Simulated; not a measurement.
A crystal relaxed with r2SCAN in a PAW code has space group Imm2 (No. 44) and a = 3.559 Å, b = 10.788 Å, c = 5.157 Å.

| atom | site | x | y | z |
| --- | --- | --- | --- | --- |
| Xx | 4d | 0.5000 | 0.1716 | 0.5028 |
| As | 4d | 0.0000 | 0.1844 | 0.2746 |
| Al | 2a | 0.0000 | 0.0000 | 0.0005 |
| As | 2b | 0.5000 | 0.0000 | 0.6946 |

r2SCAN gives an indirect gap of 0.82 eV, from Γ to T; the least direct gap is 1.17 eV at X. With HSE06 the valence top lies at Γ and the conduction bottom at T, 1.15 eV higher; the smallest vertical gap, at X, is 1.53 eV. Meshes: r2SCAN 8×8×8, HSE06 6×6×6.

**Question.** Which element is Xx?
A. Tl
B. B
C. Ga
D. In

**Answer.** B. Xx is B: an ordered 6-atom cell of AlB2As3 on the zincblende lattice (Imm2). Around B lie 4 As at 2.09–2.14 Å; around As lie 3 B at 2.09–2.14 Å and 1 Al at 2.44 Å; around Al lie 4 As at 2.38–2.44 Å; around As lie 2 B at 2.10 Å and 2 Al at 2.38 Å.

The calculation is spin-unpolarised, and the structure need not be a phase that has been made.

The runs are scalar-relativistic, without spin-orbit coupling.

Run times: 6 timed runs behind this (inputs of 6 atoms) took 17 s to 11 min of wall time each (median 96 s), on 4 threads of AMD EPYC (Zen 3). For example: r2SCAN single point, 23 s; HSE06 single point, 9.4 min. The times give a sense of scale, and aren't a controlled comparison. The hosts were shared, so the times are rough. The program was a development build.
